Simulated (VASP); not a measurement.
# Ag: spin susceptibility from a Zeeman field

Ag, Fm-3m (no. 225), 1 atom in the cell. PBE, Zeeman field on the spins; PAW potentials Ag (PBE set).

BEXT (eV): 0.005.

## Input

INCAR.step1:
```
SYSTEM = Ag
  ALGO = Normal
  EDIFF = 1E-8
  ENCUT = 600
  GGA = PE
  ISMEAR = -5
  ISPIN = 2
  LASPH = .TRUE.
  LCHARG = .TRUE.
  LMAXMIX = 4
  LORBIT = 11
  LREAL = .FALSE.
  LWAVE = .FALSE.
  MAGMOM = 1*0
  NBANDS = 12
  NELM = 200
  PREC = Accurate
  SIGMA = 0.1
```

INCAR.step2, as INCAR.step1 but for:
```
- LCHARG = .TRUE.
+ BEXT = -0.005
+ ICHARG = 11
+ LCHARG = .FALSE.
```

INCAR.step3, as INCAR.step2 but for:
```
- BEXT = -0.005
+ BEXT = 0.005
```

INCAR.step4, as INCAR.step3 but for:
```
- BEXT = 0.005
- ICHARG = 11
+ BEXT = -0.005
+ ICHARG = 1
```

INCAR.step5, as INCAR.step4 but for:
```
- BEXT = -0.005
+ BEXT = 0.005
```

KPOINTS:
```
Automatic mesh
0
Gamma
  36 36 36
  0 0 0
```

POSCAR:
```
Ag
1.0
    0.0000000000      2.0427500000      2.0427500000
    2.0427500000      0.0000000000      2.0427500000
    2.0427500000      2.0427500000      0.0000000000
Ag
1
Direct
    0.0000000000      0.0000000000      0.0000000000
```

Commands (each step's output is kept before the next begins):
```
cat potpaw_PBE.64/Ag/POTCAR > POTCAR
cp INCAR.step1 INCAR
mpirun -np 4 vasp_std > vasp.out
cp INCAR.step2 INCAR
mpirun -np 4 vasp_std > vasp.out
cp INCAR.step3 INCAR
mpirun -np 4 vasp_std > vasp.out
cp INCAR.step4 INCAR
mpirun -np 4 vasp_std > vasp.out
cp INCAR.step5 INCAR
mpirun -np 4 vasp_std > vasp.out
```

## Result

- Spin response (muB per atom per eV): 0.30
- Stoner enhancement: 1.13
- Spin susceptibility (1e-6 emu per mole of atoms): 10

Spin moment in the field:

| BEXT (eV) | Density fixed (muB) | Density relaxed (muB) |
|---|---|---|
| -0.005 | 0.0013 | 0.0015 |
| 0.005 | -0.0013 | -0.0015 |

BEXT raises the spin-up levels and lowers the spin-down ones by its value.

VASP 6.6.1 took 189 s on 4 cores (Intel Xeon 6975P-C (Granite Rapids)), a shared host.
